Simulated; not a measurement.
input.yaml

```yaml
crystal:
  lattice:
    - [3.6162868187, 0.0, 0.0]
    - [-1.8081434093, 3.1317962524, 0.0]
    - [0.0, 0.0, 5.9578116023]
  atoms:
    - { symbol: Ca, position: [0.3333333333, 0.6666666667, 0.25] }
    - { symbol: Ca, position: [0.6666666667, 0.3333333333, 0.75] }
hamiltonian:
  xc: lda
  pseudopotentials:
    kind: paw
    paw:
      Ca: "pseudopotentials/Ca.paw"
basis:
  ecutwfc: 420
  fft_grid_basis: typed
kpoints:
  mp_grid: { grid: [11, 11, 6], shift: [0, 0, 0] }
magnetization:
  spin_polarized: false
scf:
  occupations: { method: fermi_dirac, width: 0.1 }
  lower_state_search: "off"
output:
  stress: true
```

Terminal output

```
Warning: the record states the generating functional pbe (its physics header spells it `PBE`), which answers neither for hamiltonian.xc's functional nor for the lda family's — results may be inconsistent (PPs are generated against a specific XC)
Engine: dft, aarch64-unknown-linux-gnu
Pseudopotentials: kind: paw
Pseudopotential: Ca, paw, valence charge 10, recommended cutoff 420 eV (normal) 
Functional definition: SPW92
  exchange = slater_x
  correlation = pw_c
Crystal: 2 atoms, lattice volume = 67.475 Å³
Basis set: ecut = 420 eV, 1303 PW (Γ)
Bands: 14, of which v1, the nominal top of the filled ones, is band 10 counted from 1 (9 counted from 0)
Symmetry: 24 space group operations
Space group: P63/mmc (ITA 194), of the structure as read, at distance tolerance 4.1e-5 Å
k-points: 64 of 726
Non-local potential: Ca, projectors of the file, l = 0: 3, l = 1: 2, l = 2: 2
PAW form: soft (Blöchl's): semilocal exchange-correlation on the pseudo side does not see the compensation charge
PAW frozen core: Ca, regenerated for the run's functional, and the local potential with it (the file was generated under x = pbe(κ = 0.804, μ = 0.2195149727645171), c = pbe(β = 0.06672455060314922))
PAW one-centre angular grid: Ca, 110 points (default); XC on 64 Gauss nodes
Initial density: superposition of atomic densities (neutral atoms: chi_scale 0, normalization atom), corrected by the library's trained network
Initial wavefunctions: pseudopotential atomic-orbital guess
Functional: x = slater, c = lda
SCF iter   1: F=—  HF=-3545.164015 eV  |F-HF|=—  |Δ(HF+E_count)|=         —  Δρ=4.27e-3  dr2=6.90e-3  ethr=1.77e-3  ⟨swp⟩=6.5  Hψ=5591  notcnv=0
SCF iter   2: F=—  HF=-3545.163770 eV  |F-HF|=—  |Δ(HF+E_count)|=   2.44e-4  Δρ=2.35e-3  dr2=2.10e-3  ethr=3.45e-5  ⟨swp⟩=1.5  Hψ=1600  notcnv=0
SCF iter   3: F=—  HF=-3545.163813 eV  |F-HF|=—  |Δ(HF+E_count)|=   4.25e-5  Δρ=3.56e-4  dr2=1.14e-4  ethr=1.05e-5  ⟨swp⟩=2.4  Hψ=1282  notcnv=0
SCF iter   4: F=—  HF=-3545.163820 eV  |F-HF|=—  |Δ(HF+E_count)|=   6.94e-6  Δρ=8.53e-5  dr2=5.63e-6  ethr=5.72e-7  ⟨swp⟩=1.0  Hψ=898  notcnv=0
SCF iter   5: F=—  HF=-3545.163819 eV  |F-HF|=—  |Δ(HF+E_count)|=   1.01e-6  Δρ=1.03e-5  dr2=1.02e-7  ethr=2.82e-8  ⟨swp⟩=1.8  Hψ=966  notcnv=0
SCF iter   6: F=-3545.163819 eV  HF=-3545.163819 eV  |F-HF|=1.46e-9  |Δ(HF+E_count)|=   2.62e-9  Δρ=2.85e-6  dr2=5.95e-9  ethr=5.00e-10  ⟨swp⟩=4.0  Hψ=2733  notcnv=0
SCF 1 converged in 6 iterations: F = -3545.163819 eV  dr2 = 5.95e-9
SCF converged after 6 iterations
Free energy (F): -3545.163819 eV
Harris-Foulkes:  -3545.163819 eV  (|F-HF|=1.46e-9)
Internal energy: -3545.080943 eV  (E = F + TS)
E sigma→0 (E₀):  -3545.122381 eV
Entropy (-TS):   -0.082876 eV (-41.438 meV/atom)
Fermi energy:    6.453851 eV
--- Per-component energies (eV) ---
  E_band       = -309.537043
  E_kinetic    = 555.027241
  E_local      = -1564.499364  (includes V_loc(G=0)·N_el)
  E_nonlocal   = 135.038876
  E_hartree    = 517.790409
  E_xc         = -269.346847
  E_vxc        = -338.575308  (∫ρ·V_xc dr)
  E_paw        = -1632.593720  (= ΣΔE_a)
  E_vpaw       = -132.110247  (= ΣTr[D̂ρ^β])
  E_aug_tail   = -0.000010  (compensation charges beyond the density's cutoff)
  E_ewald      = -1287.063858
  E_core_change = 0.566332  (= ΣΔE_core)
  E_smearing   = -0.082876  (= −TS)
  E_closure    = 0.000000  (closes the sum)
  Σ components = -3545.163819   (vs F -3545.163819, Δ=0.00e0)
--- Stress (GPa, compression-positive) ---
        2.947131       0.000000      -0.000000
        0.000000       2.947131       0.000000
       -0.000000       0.000000       3.009759
  P = ⅓ Tr σ = 2.9680 GPa (29.680 kbar)
```

The run behind this (2 atoms in its input) took 1.3 s of wall time on 2 threads of Arm Neoverse V1. The host was shared with other jobs. The program was a development build.
